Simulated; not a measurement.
H started on an O site in cubic perovskite BaTiO3, 40 atoms, charge +1

All numbers come from an electronic-structure code (PAW, plane waves, no spin–orbit coupling) at the single k point (¼, ¼, ¼) without its symmetry partners. The atoms were relaxed with PBEsol in a fixed cell; other functionals are single points on those atoms unless said otherwise. The valence top and gap of the host come from its small cell on a dense mesh, with the band extrema sought between the mesh points, lined up by the mean potential, PBEsol gap 1.81 eV, HSE06 gap 3.27 eV, r²SCAN gap 2.22 eV. The charge correction uses an assumed dielectric constant of 300.

Cell: a = 7.940 Å, b = 7.940 Å, c = 7.940 Å, α = 90.00°, β = 90.00°, γ = 90.00°.

Nearest atoms after relaxation, from the placed atom (for vacancies from the middle of the vacant sites): Ti at 2.07 Å, Ti at 2.10 Å, O at 2.74 Å, O at 2.74 Å, O at 2.74 Å, O at 2.74 Å, Ba at 2.78 Å, O at 2.78 Å.

Chemical potentials μ are those of reference phases of the elements at zero temperature by the same functional (the usual solids, diamond for C, grey Sn, and the molecules H2, N2, O2, F2, Cl2, Br2 and S8).

```csv
functional,E(defect) − E(host) − Σ nμ + q·E_VBM (eV),monopole (eV),alignment (eV),formation energy at E_F = VBM (eV),moment (μB),"wall time, shared host"
PBEsol,1.86,0.01,-0.14,1.73,0 (no spin),38 s on NVIDIA H100 (relaxation)
HSE06,0.76,0.01,-0.14,0.63,0 (no spin),34 s on NVIDIA H100
r²SCAN,1.83,0.01,-0.14,1.70,0 (no spin),36 s on 2 threads of EPYC 7R13
```

Problem. How does the monopole term follow by hand for this cubic cell?

Solution. q²·α·e²/(4πε₀)/(2εL) with the Madelung constant α = 2.837 and e²/4πε₀ = 14.40 eV·Å: 1 × 2.837 × 14.40 / (2 × 300 × 7.940) = 0.01 eV.

HSE06 one-electron levels near the gap (the ten most localised at most), from the host's valence top, not corrected for the charge's images:

| level (eV) | spin | filling | atoms sharing it | element of the atom with most weight |
| --- | --- | --- | --- | --- |
| -0.26 | both | 2.00 | 13.8 | spread |
| -0.26 | both | 2.00 | 18.4 | spread |
| -0.23 | both | 2.00 | 18.4 | spread |

r²SCAN one-electron levels near the gap (the ten most localised at most), from the host's valence top, not corrected for the charge's images:

```tsv
level (eV)	spin	filling	atoms sharing it	element of the atom with most weight
-0.29	both	2.00	20.0	spread
-0.24	both	2.00	18.4	spread
-0.21	both	2.00	18.8	spread
```

All elements are taken at their own reference at once; growth conditions shift these energies, within the limits that competing phases set.

The ideal cubic host may itself distort, and that gain is in these energies.

One k point and a cell of this size can leave errors of several tenths of an eV in such numbers.
